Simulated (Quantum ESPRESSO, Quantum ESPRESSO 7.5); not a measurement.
# 1T-PbI2, 2 layers, AA stacking, stepped through the field along the normal

What law, if any, do the results for 1T-PbI2, 2 layers, AA stacking follow against the field along the normal?

Method: plane-wave DFT, PBE, GBRV ultrasoft pseudopotentials (geometry by pw.x at PBE-D3(BJ), GBRV ultrasoft), in Quantum ESPRESSO 7.5.

## 1. Set-up

The cell holds 6 atoms: 4 I and 2 Pb. Its edges and angles: a = 4.660 Å, b = 4.660 Å, c = 23.778 Å, α = 90.0°, β = 90.0°, γ = 120.0°. It derives from PbI2. Vacuum lies along c.

Set-up: Cell and atoms are relaxed without a field with a D3(BJ) correction and then held. Sawtooth field with dipole correction, 17 Å of vacuum in the starting cell, Fermi-Dirac smearing of 0.002 Ry; bands along a path at each field.

Members -0.05, 0.1, -0.1, 0.2, -0.2, 0.3 and -0.3 took the same steps and show in the table alone.

## 2. Variable-cell relaxation of the reference

What the set-up leaves free in this member is relaxed.

ref.relax.in

```
&control
  prefix = 'ref.relax'
  outdir = './out'
  pseudo_dir = './pseudo'
  nstep = 80
  forc_conv_thr = 0.0004
  calculation = 'vc-relax'
  etot_conv_thr = 1e-06
/
&system
  ibrav = 0
  nat = 6
  ntyp = 2
  ecutwfc = 50
  ecutrho = 250
  vdw_corr = 'grimme-d3'
  dftd3_version = 4
  occupations = 'smearing'
  smearing = 'fd'
  degauss = 0.004
/
&electrons
  conv_thr = 1e-09
  mixing_beta = 0.4
  electron_maxstep = 120
  mixing_mode = 'plain'
/
&ions
/
&cell
  cell_dofree = '2Dxy'
  press_conv_thr = 0.3
/
ATOMIC_SPECIES
  I   126.9045  i_pbe_v1.uspp.F.UPF
  Pb  207.2000  pb_pbe_v1.uspp.F.UPF
CELL_PARAMETERS angstrom
  4.66000000000000 0.00000000000000 0.00000000000000
  -2.33000000000000 4.03567838163548 0.00000000000000
  0.00000000000000 0.00000000000000 23.77770876399966
ATOMIC_POSITIONS crystal
  I   0.666666666700 0.333333333300 0.357477673075
  Pb  0.000000000000 0.000000000000 0.395093879071
  I   0.333333333300 0.666666666700 0.432710085068
  I   0.666666666700 0.333333333300 0.567289914932
  Pb  0.000000000000 0.000000000000 0.604906120929
  I   0.333333333300 0.666666666700 0.642522326925
K_POINTS automatic
  6 6 1 0 0 0
```

Command:

```console
$ OMP_NUM_THREADS=1 mpirun -n 4 pw.x -nk 2 -in ref.relax.in > ref.relax.out
```

The log of the run:

```text
Program PWSCF v.7.5 starts
[citation notice left out]

     Parallel version (MPI & OpenMP), running on       4 processor cores
     Number of MPI processes:                 4
     Threads/MPI process:                     1

     MPI processes distributed on     1 nodes
[...]
Current dimensions of program PWSCF are:
     Max number of different atomic species (ntypx) = 10
     Max number of k-points (npk) =  40000
     Max angular momentum in pseudopotentials (lmaxx) =  4
     Message from routine setup:
     using ibrav=0 with symmetry is DISCOURAGED, use correct ibrav instead

     K-points division:     npool     =       2
     R & G space division:  proc/nbgrp/npool/nimage =       2
     Subspace diagonalization in iterative solution of the eigenvalue problem:
     a serial algorithm will be used

     Parallelization info
     --------------------
     sticks:   dense  smooth     PW     G-vecs:    dense   smooth      PW
     Min         672     534    150               100710    72076   10940
     Max         673     535    151               100721    72091   10959
     Sum        1345    1069    301               201431   144167   21899

     Using Slab Decomposition

     bravais-lattice index     =            0
     lattice parameter (alat)  =       8.8061  a.u.
     unit-cell volume          =    3017.6514 (a.u.)^3
     number of atoms/cell      =            6
     number of atomic types    =            2
     number of electrons       =        56.00
     number of Kohn-Sham states=           34
     kinetic-energy cutoff     =      50.0000  Ry
     charge density cutoff     =     250.0000  Ry
     scf convergence threshold =      1.0E-09
     mixing beta               =       0.4000
     number of iterations used =            8  plain     mixing
     energy convergence thresh.=      1.0E-06
     force convergence thresh. =      4.0E-04
     press convergence thresh. =      3.0E-01
     Exchange-correlation= SLA  PW   PBE  PBE
                           (   1   4   3   4   0   0   0)
     nstep                     =           80

     celldm(1)=   8.806124  celldm(2)=   0.000000  celldm(3)=   0.000000
     celldm(4)=   0.000000  celldm(5)=   0.000000  celldm(6)=   0.000000

     crystal axes: (cart. coord. in units of alat)
               a(1) = (   1.000000   0.000000   0.000000 )
               a(2) = (  -0.500000   0.866025   0.000000 )
               a(3) = (   0.000000   0.000000   5.102513 )

     reciprocal axes: (cart. coord. in units 2 pi/alat)
               b(1) = (  1.000000  0.577350 -0.000000 )
               b(2) = (  0.000000  1.154701  0.000000 )
               b(3) = (  0.000000 -0.000000  0.195982 )

     PseudoPot. # 1 for I  read from file:
     ./pseudo/i_pbe_v1.uspp.F.UPF
     Pseudo is Ultrasoft + core correction, Zval =  7.0
     Generated by new atomic code, or converted to UPF format
     Using radial grid of  893 points,  6 beta functions with:
                l(1) =   0
                l(2) =   0
                l(3) =   1
                l(4) =   1
                l(5) =   2
                l(6) =   2
     Q(r) pseudized with  8 coefficients,  rinner =    1.500   1.500   1.500
                                                       1.500   1.500

     PseudoPot. # 2 for Pb read from file:
     ./pseudo/pb_pbe_v1.uspp.F.UPF
     Pseudo is Ultrasoft + core correction, Zval = 14.0
     Generated by new atomic code, or converted to UPF format
     Using radial grid of  899 points,  6 beta functions with:
                l(1) =   0
                l(2) =   0
                l(3) =   1
                l(4) =   1
                l(5) =   2
                l(6) =   2
     Q(r) pseudized with  6 coefficients,  rinner =    1.000   1.000   1.000
                                                       1.000   1.000

     atomic species   valence    mass     pseudopotential
     I                 7.00   126.90450     I ( 1.00)
     Pb               14.00   207.20000     Pb( 1.00)

     12 Sym. Ops., with inversion, found

   Cartesian axes

     site n.     atom                  positions (alat units)
         1        I      tau(   1) = (   0.5000000   0.2886751   1.8240343  )
         2        Pb     tau(   2) = (   0.0000000   0.0000000   2.0159715  )
         3        I      tau(   3) = (  -0.0000000   0.5773503   2.2079087  )
         4        I      tau(   4) = (   0.5000000   0.2886751   2.8946039  )
         5        Pb     tau(   5) = (   0.0000000   0.0000000   3.0865411  )
         6        I      tau(   6) = (  -0.0000000   0.5773503   3.2784783  )

     --------------------------------------------
     DFT-D3 Dispersion Correction (3-body terms):
     --------------------------------------------
       Reference C6 values for interpolation:

         atom   Coordination number   C6
         I          0.000           703.93
         I          0.997           717.00
         Pb         0.000          1477.63
         Pb         0.938          1266.00
         Pb         1.936          1088.91
         Pb         2.908          1048.37
         Pb         3.910           910.57

       Values used:

         atom   Coordination number  R0_AB[au]  C6      C8
         I          5.506            3.532    717.00  65856.01
         Pb         6.025            4.041    910.57 144158.12
         I          5.760            3.532    717.00  65856.01
         I          5.760            3.532    717.00  65856.01
         Pb         6.025            4.041    910.57 144158.12
         I          5.506            3.532    717.00  65856.01

         Molecular C6 ( Ry / a.u.^6 ) =     28026.45

     number of k points=     7  Fermi-Dirac smearing, width (Ry)=  0.0040
                       cart. coord. in units 2pi/alat
        k(    1) = (   0.0000000   0.0000000   0.0000000), wk =   0.0555556
        k(    2) = (   0.0000000   0.1924501   0.0000000), wk =   0.3333333
        k(    3) = (   0.0000000   0.3849002   0.0000000), wk =   0.3333333
        k(    4) = (   0.0000000  -0.5773503   0.0000000), wk =   0.1666667
        k(    5) = (   0.1666667   0.2886751   0.0000000), wk =   0.3333333
        k(    6) = (   0.1666667   0.4811252   0.0000000), wk =   0.6666667
        k(    7) = (   0.3333333   0.5773503   0.0000000), wk =   0.1111111

     Dense  grid:   201431 G-vectors     FFT dimensions: (  45,  45, 240)

     Smooth grid:   144167 G-vectors     FFT dimensions: (  40,  40, 216)

     Estimated max dynamical RAM per process >     259.53 MB

     Estimated total dynamical RAM >     988.95 MB

     Check: negative core charge=   -0.000002

[...]
I                0.3333333333        0.6666666667        0.4404579380
I                0.6666666667        0.3333333333        0.5595420620
Pb               0.0000000000        0.0000000000        0.6047947237
I                0.3333333333        0.6666666667        0.6503787567

[...]
NEW-OLD atomic charge density approx. for the potential
     New effective cutoffs (rho, wfc):  249.68   49.86

     Check: negative core charge=   -0.000002

     negative rho (up, down):  3.815E-02 0.000E+00

     total cpu time spent up to now is       94.0 secs

     per-process dynamical memory:   115.6 Mb

     Self-consistent Calculation

     iteration #  1     ecut=    50.00 Ry     beta= 0.40
     Davidson diagonalization with overlap
     c_bands:  2 eigenvalues not converged
     ethr =  1.00E-06,  avg # of iterations = 10.9

     negative rho (up, down):  3.760E-02 0.000E+00

     total cpu time spent up to now is      101.8 secs

     total energy              =    -591.13055484 Ry
     estimated scf accuracy    <       0.00254568 Ry

[...]
iteration # 11     ecut=    50.00 Ry     beta= 0.40
[...]
negative rho (up, down):  3.688E-02 0.000E+00

[...]
End of self-consistent calculation

[...]
the Fermi energy is     0.5442 ev

!    total energy              =    -591.13100643 Ry
     estimated scf accuracy    <          2.1E-11 Ry
     smearing contrib. (-TS)   =      -0.00000004 Ry
     internal energy E=F+TS    =    -591.13100639 Ry

     The total energy is F=E-TS. E is the sum of the following terms:
     one-electron contribution =   -1602.85454620 Ry
     hartree contribution      =     820.21629029 Ry
     xc contribution           =    -320.90974892 Ry
     ewald contribution        =     512.54104452 Ry
     DFT-D3 Dispersion         =      -0.12404608 Ry

     convergence has been achieved in  11 iterations

     negative rho (up, down):  3.688E-02 0.000E+00

     Forces acting on atoms (cartesian axes, Ry/au):

     atom    1 type  1   force =    -0.00000000    0.00000000   -0.07684512
     atom    2 type  2   force =     0.00000000   -0.00000000    0.00075334
     atom    3 type  1   force =     0.00000000    0.00000000    0.07171672
     atom    4 type  1   force =     0.00000000    0.00000000   -0.07171672
     atom    5 type  2   force =    -0.00000000    0.00000000   -0.00075334
     atom    6 type  1   force =     0.00000000   -0.00000000    0.07684512

     Total force =     0.148654     Total SCF correction =     0.000017

     Computing stress (Cartesian axis) and pressure

     negative rho (up, down):  3.688E-02 0.000E+00
          total   stress  (Ry/bohr**3)                   (kbar)     P=       43.02
   0.00034183   0.00000000   0.00000000           50.28        0.00        0.00
   0.00000000   0.00034183   0.00000000            0.00       50.28        0.00
   0.00000000   0.00000000   0.00019374            0.00        0.00       28.50

     Energy error            =      1.5E-01 Ry
     Gradient error          =      7.7E-02 Ry/Bohr
     Cell gradient error     =      5.0E+01 kbar

     number of scf cycles    =   3
     number of bfgs steps    =   2

     enthalpy           old  =    -590.9825477071 Ry
     enthalpy           new  =    -591.1310064316 Ry

     CASE: enthalpy          _new < enthalpy          _old

     new trust radius        =       0.4291909507 bohr
     new conv_thr            =       0.0000000010 Ry

     new unit-cell volume =   3579.05488 a.u.^3 (   530.36121 Ang^3 )
     density =      2.88680 g/cm^3

CELL_PARAMETERS (angstrom)
   5.074994321   0.000000000   0.000000000
  -2.537497161   4.395074006   0.000000000
   0.000000000   0.000000000  23.777708764

ATOMIC_POSITIONS (crystal)
I                0.6666666667        0.3333333333        0.3426100629
Pb               0.0000000000       -0.0000000000        0.3952847518
I                0.3333333333        0.6666666667        0.4471190566
I                0.6666666667        0.3333333333        0.5528809434
Pb               0.0000000000        0.0000000000        0.6047152482
I                0.3333333333        0.6666666667        0.6573899371

[...]
NEW-OLD atomic charge density approx. for the potential
     New effective cutoffs (rho, wfc):  249.68   49.79

     Check: negative core charge=   -0.000003

     negative rho (up, down):  3.719E-02 0.000E+00

     total cpu time spent up to now is      140.3 secs

     per-process dynamical memory:   115.6 Mb

[...]
!    total energy              =    -591.24232982 Ry
[...]
Total force =     0.058455     Total SCF correction =     0.000032
[...]
number of bfgs steps    =   3
[...]
new trust radius        =       0.1902122418 bohr
[...]
!    total energy              =    -591.25946822 Ry
[...]
Total force =     0.027726     Total SCF correction =     0.000044
[...]
number of bfgs steps    =   4
[...]
new trust radius        =       0.0835446088 bohr
[...]
!    total energy              =    -591.26197905 Ry
[...]
Total force =     0.016945     Total SCF correction =     0.000117
[...]
number of bfgs steps    =   5
[...]
new trust radius        =       0.0377306760 bohr
[...]
!    total energy              =    -591.26257490 Ry
[...]
Total force =     0.014380     Total SCF correction =     0.000005
[...]
number of bfgs steps    =   6
[...]
new trust radius        =       0.0415037436 bohr
[...]
!    total energy              =    -591.26332489 Ry
[...]
Total force =     0.012892     Total SCF correction =     0.000013
[...]
number of bfgs steps    =   7
[...]
new trust radius        =       0.0622556154 bohr
[...]
!    total energy              =    -591.26458607 Ry
[...]
Total force =     0.012094     Total SCF correction =     0.000014
[...]
number of bfgs steps    =   8
[...]
new trust radius        =       0.0933834231 bohr
[...]
!    total energy              =    -591.26657352 Ry
[...]
Total force =     0.012698     Total SCF correction =     0.000021
[...]
number of bfgs steps    =   9
[...]
!    total energy              =    -591.31054631 Ry
[...]
Total force =     0.038432     Total SCF correction =     0.000009
[...]
number of bfgs steps    =  20
[...]
new trust radius        =       0.1663945005 bohr
[...]
!    total energy              =    -591.31319780 Ry
[...]
Total force =     0.036417     Total SCF correction =     0.000097
[...]
number of bfgs steps    =  21
[...]
new trust radius        =       0.2495917508 bohr
[...]
Self-consistent Calculation

     iteration #  1     ecut=    50.00 Ry     beta= 0.40
     Davidson diagonalization with overlap
     ethr =  1.00E-06,  avg # of iterations = 15.6

     negative rho (up, down):  3.410E-02 0.000E+00

     total cpu time spent up to now is      950.5 secs

     total energy              =    -591.31678600 Ry
     estimated scf accuracy    <       0.00120613 Ry

[...]
iteration #  7     ecut=    50.00 Ry     beta= 0.40
[...]
negative rho (up, down):  3.362E-02 0.000E+00

[...]
[key lines of the parts left out:]
total energy              =    -591.31708852 Ry
the Fermi energy is     0.9233 ev
convergence has been achieved in  10 iterations
```

Elapsed: 21 min, on 4 MPI ranks of Arm Neoverse V1, shared host; peak memory 1.1 GiB; 86 min of CPU time.

Step by step (22 of 30):

```csv
step,energy less that of the first step (eV),largest force (eV/Å),volume (Å³)
1,0.0000,4.1118,447.17
2,-2.7164,2.9845,468.71
4,-6.2509,0.8533,530.36
5,-6.4841,0.4602,547.36
7,-6.5263,0.2537,555.47
8,-6.5365,0.2146,555.40
9,-6.5537,0.1697,553.99
11,-6.6210,0.2074,544.01
12,-6.6770,0.2991,532.29
13,-6.7457,0.4832,511.84
15,-6.8639,0.7814,467.91
16,-6.9336,0.6917,448.18
18,-7.0249,0.3087,438.77
19,-7.0871,0.3253,433.69
20,-7.1460,0.4859,428.21
22,-7.2151,0.5729,429.51
23,-7.2680,0.4468,429.46
24,-7.3049,0.2517,428.67
26,-7.3266,0.0350,427.73
27,-7.3270,0.0112,427.61
29,-7.3270,0.0013,427.79
30,-7.3262,0.0025,427.79
```

```csv
cell as run,before,after,change
a (Å),4.660,4.558,-2.2 %
b (Å),4.660,4.558,-2.2 %
```

The atoms that moved most (Å, along periodic axes as changes of fractional coordinates times the final cell, across vacuum about the mean position):

```csv
atom,dx,dy,dz,length
I6,0.000,0.000,2.018,2.018
I1,0.000,0.000,-2.018,2.018
Pb2,0.000,0.000,-1.015,1.015
Pb5,0.000,0.000,1.015,1.015
I3,0.000,0.000,-0.017,0.017
I4,0.000,0.000,0.017,0.017
```

The relaxed structure:

```cif
data_structure
_symmetry_space_group_name_H-M 'P 1'
_symmetry_Int_Tables_number 1
_cell_length_a 4.5579
_cell_length_b 4.5579
_cell_length_c 23.7777
_cell_angle_alpha 90.000
_cell_angle_beta 90.000
_cell_angle_gamma 120.000
_cell_volume 427.79
loop_
_atom_site_label
_atom_site_type_symbol
_atom_site_fract_x
_atom_site_fract_y
_atom_site_fract_z
_atom_site_occupancy
I1 I 0.66667 0.33333 0.27262 1
Pb2 Pb 0.00000 0.00000 0.35240 1
I3 I 0.33333 0.66667 0.43198 1
I4 I 0.66667 0.33333 0.56802 1
Pb5 Pb 0.00000 0.00000 0.64760 1
I6 I 0.33333 0.66667 0.72738 1
```

 The last row is no step: it is a fresh SCF in the final cell with a new plane-wave basis, +1 meV from the row before.

Numbers from this step:

```
free energy  : -8045.3370 eV
Fermi energy : 0.8148 eV
```

(Part 1 of 4 ends here.)

[Logs are printed without paths, hosts, clocks, repeated set-up lines and the standing remarks that a program may print on its own settings, such as how far it seeks lower states.]

[Hosts, paths, dates, database ids (printed as entryN), source tags and the programs' standing remarks are cut or masked in the printed files.]

[Maps of the electrostatic potential energy from the unnamed code leave out the sawtooth potential of an applied field or a dipole correction, so their vacuum need not be flat; planar profiles and work functions include it.]
